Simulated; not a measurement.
Input and output of a single-point calculation on YN in the rocksalt structure (HSE06). The cell was relaxed with r2SCAN and then strained (uniaxial -2.86 % along [111], other directions held), with the atoms relaxed again with r2SCAN; k points keep the names of the unstrained zone.

```yaml
crystal:
  lattice:
    - [-0.046676118, 2.4013720272, 2.4013720272]
    - [2.4013720272, -0.046676118, 2.4013720272]
    - [2.4013720272, 2.4013720272, -0.046676118]
  atoms:
    - { symbol: "Y", position: [0.0, 0.0, 0.0] }
    - { symbol: "N", position: [0.5, 0.5, 0.5] }
kpoints:
  mp_grid: { grid: [6, 6, 6] }
  band_path:
    path:
      - [0.0, 0.0, 0.0]
      - [0.5, 0.0, 0.5]
      - [0.625, 0.25, 0.625]
      - [0.375, 0.375, 0.75]
      - [0.5, 0.5, 0.5]
      - [0.5, 0.25, 0.75]
      - [0.0, 0.5, 0.5]
    npoints: 1
hamiltonian:
  xc: hse06
scf:
  occupations: { method: fermi_dirac, width: 0.02 }
  n_extra_bands: 4
output:
  forces: true
  stress: true
  eigenvalues: true
```

The output follows, shortened, with numbered blanks.
```
scf.n_extra_bands = 4 over 8 filled bands (N_el = 16.0): the run solves 12 bands
Functional definition: HSE06
Crystal: 2 atoms, lattice volume = 28.503 Å³
[1]
[2]
Exchange kernel: α = 0.2500, screened, ω = 0.2079 Å⁻¹, Wigner–Seitz truncation, v(0) = 1044.7898 eV·Å³, q-mesh 6×6×6
hybrid outer 1: dexx = +8.801e-3 eV, tail = 1.04e-5 eV
hybrid outer 2: dexx = +1.641e-7 eV, tail = 5.15e-9 eV, Δε = 2.32e-3 eV
Free energy (F): -4238.533228 eV
[3]
--- Stress (GPa, compression-positive) ---
        3.667876       2.542885       2.542885
        2.542885       3.667876       2.542885
        2.542885       2.542885       3.667876
  P = ⅓ Tr σ = 3.6679 GPa (36.679 kbar)
--- Band table (eV; the first three rows and the last of 32) ---
[4]
```

The rows of the band table are 0: (0, 0, 0) = Γ, 1: (0, 0, 1/6), 2: (0, 0, 1/3), 31: (-1/2, -1/2, -1/2) = L.

Q: What stood in the gaps? They hold the Fermi energy and the band table, the symmetry found, cutoff and plane waves at Γ.

A:
```
[1]
Basis set: ecut = 420 eV, 537 PW (Γ)
[2]
Symmetry: 12 space group operations
Space group: R-3m (ITA 166)
[3]
Fermi energy:    12.259330 eV
[4]
  k-point 0: bands = […, -9.9882, -9.9702, -2.7234, 11.6673, 11.6673, 11.7950, 15.9117, 15.9117, 16.2859, 17.3037]
  k-point 1: bands = […, -10.0048, -9.9965, -2.1840, 10.1583, 10.7862, 10.9506, 16.2129, 16.6235, 16.9618, 18.6982]
  k-point 2: bands = […, -10.0442, -10.0376, -1.1581, 8.0492, 9.5756, 9.7965, 17.2427, 18.2778, 18.6348, 20.4896]
  k-point 31: bands = […, -10.0918, -10.0918, -0.6306, 7.1546, 9.0220, 9.0220, 19.0724, 19.6205, 19.8836, 19.8836]
```
The trailing digits, and the zero of the energies, depend on the potentials and thresholds.

The HSE06 gap is indirect, 0.95 eV (Γ to X), below the direct gap of 1.42 eV at X. The mean pressure at these positions is +3.7 GPa, compression counted positive. The stress of a hybrid is loosely converged here.

Run as `dft run input.yaml --threads 4 --pin off --max-ram 3686MiB --backend cpu --events-out ev --progress --plain --runs-dir out`.

No spin polarisation and no zero-point or thermal motion.

The meshes of the hybrids are coarse, so their gaps aren't converged to the digits shown.

The HSE06 single point behind this (2 atoms in its input) took 1.7 min (wall time) on 4 threads (processor not recorded). The program was a development build.
